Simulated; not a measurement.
Geometry optimisation: input, command and trajectory.

```yaml
crystal:
  lattice:
    - [0.0, 3.3890423237, 3.3890423237]
    - [3.3890423237, 0.0, 3.3890423237]
    - [3.3890423237, 3.3890423237, 0.0]
  atoms:
    - { symbol: Re, position: [0.5, 0.5, 0.5] }
    - { symbol: Re, position: [0.25, 0.25, 0.25] }
    - { symbol: Re, position: [0.75, 0.75, 0.75] }
    - { symbol: Hg, position: [0.0, 0.0, 0.0] }
basis:
  ecutwfc: 420
kpoints:
  mp_grid: { grid: [4, 4, 4] }
hamiltonian:
  xc: pbe
scf:
  occupations: { method: gaussian, width: 0.1 }
  lower_state_search: "off"
output:
  forces: true
  stress: true
  eigenvalues: true
relax:
  adjacent_minimum: "off"
  f_tol: 0.04
  max_steps: 70
  cell: { stress_tol: 0.4 }
```

```bash
dft run input.yaml --threads 1 --pin off --max-ram 2560MiB --backend cpu --events-out ev --progress --plain --runs-dir out
```

Level of theory: DFT PBE, scalar-relativistic, plane waves, PAW.

Of 5 frames 5 are shown, positions in Å and forces in eV/Å; the SCF threshold varies from step to step. Steps run on the plane waves of an earlier cell, with a Pulay correction in the pressure. The basis is chosen afresh for the last frame, the zero of the energies, and at times for earlier ones too; energy and pressure step there, also at an unchanged geometry. Here that happened at step 5 (2 meV/atom, 0.0 GPa); the frames before carry an error of that size.

```xyz
4
Lattice="0.0000 3.3890 3.3890 3.3890 0.0000 3.3890 3.3890 3.3890 0.0000" Properties=species:S:1:pos:R:3:forces:R:3 pbc="T T T" step=1 free_energy_over_end_meV_per_atom=400.95 pressure_GPa=-32.33
Re    3.3890    3.3890    3.3890    0.0000    0.0000    0.0000
Re    1.6945    1.6945    1.6945    0.0000    0.0000    0.0000
Re    5.0836    5.0836    5.0836    0.0000    0.0000    0.0000
Hg    0.0000    0.0000    0.0000    0.0000    0.0000    0.0000
4
Lattice="0.0000 3.2238 3.2238 3.2238 0.0000 3.2238 3.2238 3.2238 0.0000" Properties=species:S:1:pos:R:3:forces:R:3 pbc="T T T" step=2 free_energy_over_end_meV_per_atom=15.68 pressure_GPa=-9.04
Re    3.2238    3.2238    3.2238    0.0000    0.0000    0.0000
Re    1.6119    1.6119    1.6119    0.0000    0.0000    0.0000
Re    4.8357    4.8357    4.8357    0.0000    0.0000    0.0000
Hg    0.0000    0.0000    0.0000    0.0000    0.0000    0.0000
4
Lattice="0.0000 3.1678 3.1678 3.1678 0.0000 3.1678 3.1678 3.1678 0.0000" Properties=species:S:1:pos:R:3:forces:R:3 pbc="T T T" step=3 free_energy_over_end_meV_per_atom=1.67 pressure_GPa=4.74
Re    3.1678    3.1678    3.1678    0.0000    0.0000    0.0000
Re    1.5839    1.5839    1.5839    0.0000    0.0000    0.0000
Re    4.7518    4.7518    4.7518    0.0000    0.0000    0.0000
Hg    0.0000    0.0000    0.0000    0.0000    0.0000    0.0000
4
Lattice="0.0000 3.1857 3.1857 3.1857 0.0000 3.1857 3.1857 3.1857 0.0000" Properties=species:S:1:pos:R:3:forces:R:3 pbc="T T T" step=4 free_energy_over_end_meV_per_atom=-2.01 pressure_GPa=-0.07
Re    3.1857    3.1857    3.1857    0.0000    0.0000    0.0000
Re    1.5929    1.5929    1.5929    0.0000    0.0000    0.0000
Re    4.7786    4.7786    4.7786    0.0000    0.0000    0.0000
Hg    0.0000    0.0000    0.0000    0.0000    0.0000    0.0000
4
Lattice="0.0000 3.1857 3.1857 3.1857 0.0000 3.1857 3.1857 3.1857 0.0000" Properties=species:S:1:pos:R:3:forces:R:3 pbc="T T T" step=5 free_energy_over_end_meV_per_atom=0.00 pressure_GPa=-0.10
Re    3.1857    3.1857    3.1857    0.0000    0.0000    0.0000
Re    1.5929    1.5929    1.5929    0.0000    0.0000    0.0000
Re    4.7786    4.7786    4.7786    0.0000    0.0000    0.0000
Hg    0.0000    0.0000    0.0000    0.0000    0.0000    0.0000
```

The start puts this composition into another compound's structure type, which needn't suit it. At the end the space group is Fm-3m (tolerance 0.05 Å).

It took 4.2 s on 1 thread of Intel(R) Xeon(R) 6975P-C (Granite Rapids), on a shared host, peak memory 0.38 GiB.

The k mesh is coarse. Spin–orbit coupling is left out, which can shift energies with elements as heavy as these.